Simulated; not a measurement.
Trial structure of Mg2ZnO3, not yet relaxed:

```xyz
6
Lattice="-1.6472 1.6472 6.9884 1.6472 -1.6472 6.9884 1.6472 1.6472 -6.9884" Properties=species:S:1:pos:R:3 pbc="T T T"
Mg    0.0000    0.0000    9.3178
Mg    0.0000    0.0000    4.6589
Zn    0.0000    0.0000    0.0000
O     0.0000    0.0000    2.3295
O     0.0000    0.0000   11.6473
O     0.0000    0.0000    6.9884
```

Computed with DFT PBE, scalar-relativistic, plane waves, PAW. Plane waves to 420 eV, a k mesh through Γ of 8×8×8 on the computed 6-atom cell and Gaussian smearing (0.10 eV); no spin polarisation.

Energies over the elements count from the elements' standard structures at the same level (O₂ as a molecule), with no fitted energy shifts.

Problem. What does a single point on this coarse mesh give?

Solution. The pressure is -22.9 GPa (the mean over three directions, positive in compression), the largest force is 0.27 eV/Å, and the energy is −1.96 eV/atom against the elements. The shortest distance is 2.33 Å.

Problem. Is it a good guess?

Solution. A rough one: relaxing gains about 0.25 eV/atom in 10 ionic steps and ends at −2.218 eV/atom on the finer mesh. The symmetry stays I4/mmm (No. 139). The volume per atom shrinks by 22.4 %, from 12.6 to 9.8 Å³. The shortest distance goes from 2.33 Å (Mg–O and Zn–O) to 2.12 Å (Mg–O). Conventional cell: a = 3.030 Å, c = 12.826 Å. Mg is surrounded by 6 O at 2.12–2.14 Å; Zn is surrounded by 6 O at 2.14–2.16 Å; O on a site of symmetry 4mm is surrounded by 5 Mg at 2.13–2.14 Å and 1 Zn at 2.16 Å; 1 more site not described.

The last run used a 12×12×12 mesh for its 6-atom cell and Gaussian smearing of 0.02 eV. The relaxation can't lower the symmetry of the start, and the grade says only how near the guess is to its own end. A later test with randomly moved atoms came back to the same energy, though modes that don't fit the test's cell weren't probed.

Wall time of the runs with 6 atoms in the input, where recorded: PBE single point, 3.5 s; PBE cell relaxation (2 runs), 18 to 27 s each. They ran on one thread of Intel Xeon 6975P-C (Granite Rapids). Launch command: `dft run input.yaml --threads 1 --pin off --max-ram 2560MiB --backend cpu --events-out ev --progress --plain --runs-dir out`. Each time covers all that its run computed. The hosts were shared, so the times are rough. The program was a development build.
